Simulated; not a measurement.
Energy, volume and coordination in Be₂Se₃

The calculation used DFT PBE, scalar-relativistic, plane waves, PAW. Settings: cutoff 420 eV, Γ-centred meshes spaced at most about 0.3 Å⁻¹, and about 0.25 Å⁻¹ or finer for metals (2π included), Gaussian smearing. No spin polarisation.

These are static total energies at zero pressure. Rows are sorted by volume; energies count from the lowest form computed. Coordination counts Se atoms around Be (those within 1.25 times the shortest such distance or 1.15 times the sum of covalent radii, 1.27 where that leaves under three). The table shows 5 of 13 forms computed.

| row | form | source | atoms | coordination | V (Å³/atom) | gap on mesh (eV) | ΔE (meV/atom) |
| --- | --- | --- | --- | --- | --- | --- | --- |
| 1 | P-4m2 | invented | 5 | Be 6 | 17.4 | 0 | ? |
| 2 | P-3m1 | invented | 5 | Be 8 | 17.5 | 0 | 723 |
| 3 | P1 | invented | 10 | Be 4 | 20.9 | 1.01 | 0 |
| 4 | C2/m | invented | 5 | Be 3 | 22.5 | 0 | 270 |
| 5 | R-3m | invented | 5 | Be 3 | 24.1 | 0 | 539 |

The cell of row 1:

```cif
data_structure
_symmetry_space_group_name_H-M 'P-4m2'
_symmetry_Int_Tables_number 115
_cell_length_a 3.2929
_cell_length_b 3.2929
_cell_length_c 8.0108
_cell_angle_alpha 90.000
_cell_angle_beta 90.000
_cell_angle_gamma 90.000
_cell_volume 86.86
loop_
_atom_site_label
_atom_site_type_symbol
_atom_site_symmetry_multiplicity
_atom_site_Wyckoff_symbol
_atom_site_fract_x
_atom_site_fract_y
_atom_site_fract_z
_atom_site_occupancy
Be1 Be 2 g 0.50000 0.00000 0.21379 1
Se1 Se 1 a 0.00000 0.00000 0.00000 1
Se2 Se 2 g 0.50000 0.00000 0.67257 1
```

Task: How far above the lowest form does the open row lie?

Result: 0.47 eV/atom, which puts it above row 4 and below row 5. Counting Se atoms around Be, row 1 has Be 6 and the lowest form (row 3) has Be 4.

An observed structure of this formula, if there is one, may be missing.

Weakly bound directions are ill-defined at this level, which has no dispersion term (P1, C2/m, P-4m2, R-3m), and this can change margins and order among such cells. Kohn–Sham gaps at this level usually fall short of measured ones. Cells relaxed within their symmetry can be saddle points. Some types were kept out of the candidates beforehand, so the set may lack a known form.

The open row lies 0.47 eV/atom above the lowest form, which has fourfold Be and is the only one of the five with a gap. Energy doesn't simply follow density: it rises towards both the denser and the more open cells. Be²⁺ is small and favours four bonds to selenium, as in BeSe. Crowding six Se atoms around it stretches the bonds and brings the anions together, while threefold Be gives up a bond. Coordination isn't the whole account, since the two threefold forms differ widely in energy.

Electron count probably matters as much. With Be²⁺, this formula balances only if some selenium is joined, for instance as one Se₂²⁻ per Se²⁻. The cell of row 1 has no Se–Se contact of single-bond length, so its Se 4p band is left short of electrons, in line with the missing gap. The gap of the lowest form suggests that it does contain Se–Se bonds. The ranking doesn't show whether even that form would resist decomposition into BeSe and selenium.
